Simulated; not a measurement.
Level of theory: DFT PBE, scalar-relativistic, plane waves, PAW, and for the lanthanide a 4f-in-core norm-conserving potential. All cells share a 770 eV cutoff and Γ-centred k meshes spaced at most about 0.3 Å⁻¹ (about 0.25 or finer for metals, 2π included). No spin polarisation.

Each guess is relaxed in cell and atoms at zero pressure, on a coarse mesh first where it starts far from rest and then on a converged one. The steps can't lower the symmetry of the start, but it can rise. Energies are static (0 K, no zero-point motion).

Two unrelaxed guesses for Er2AlAs3:

A.

Space group P-4m2 (No. 115). a = 3.934 Å, b = 3.934 Å, c = 8.683 Å, α = 90.00°, β = 90.00°, γ = 90.00°
```tsv
atom	site	symmetry	x	y	z
Er	2g	2mm.	0.0000	0.5000	0.7365
Al	1a	-4m2	0.0000	0.0000	0.0000
As	1b	-4m2	0.5000	0.5000	0.0000
As	2g	2mm.	0.0000	0.5000	0.3835
```

B.

Space group P-6m2 (No. 187). a = 4.305 Å, b = 4.305 Å, c = 9.066 Å, α = 90.00°, β = 90.00°, γ = 120.00°
```
atom  site  symmetry       x       y       z
  Er    2h       3m. 0.3333  0.6667  0.2462
  Al    1e      -6m2  0.6667  0.3333  0.0000
  As    1f      -6m2  0.6667  0.3333  0.5000
  As    1a      -6m2  0.0000  0.0000  0.0000
  As    1b      -6m2  0.0000  0.0000  0.5000
```

Question: Which guess leads to the lower structure, and by how much?

Answer: A ends lower, by 293 meV/atom. A: P-4m2 at 22.4 Å³/atom → P-4m2 at 21.5 Å³/atom; B: P-6m2 at 24.3 Å³/atom → P-6m2 at 21.5 Å³/atom. Counting As atoms around Al and Er (those within 1.25 times the shortest such distance or 1.15 times the sum of covalent radii, 1.27 where that leaves under three; a plus sign parts nearer from farther groups), the end of A has Er 5+2, Al 4+4 and the end of B has Er 9, Al 3. The end of B holds As–As nets (shortest 2.59 Å); in the end of A the shortest As–As distance is 3.33 Å. End of A. Conventional cell: a = 3.988 Å, c = 8.097 Å. Er is surrounded by 5 As at 2.82–2.90 Å, 2 Al at 3.22 Å and 2 As at 3.22 Å; Al is surrounded by 4 As at 2.82 Å, 4 Er at 3.22 Å and 4 As at 3.33 Å; around As on a site of symmetry -4m2 lie 4 Al at 2.82 Å, 4 Er at 3.22 Å and 4 As at 3.33 Å; 1 more site not described. End of B. Conventional cell: a = 4.485 Å, c = 7.418 Å. Around Er lie 9 As at 3.13–3.24 Å, 3 Al at 3.24 Å, 1 Er at 3.51 Å and 1 Er at 3.91 Å; Al is surrounded by 3 As at 2.59 Å and 6 Er at 3.24 Å; around As on its first site lie 3 As at 2.59 Å and 6 Er at 3.13 Å; 2 more sites not described.

Ends held by symmetry can be saddle points.

The lanthanide is trivalent by construction, without f bands, f moments or other valences.
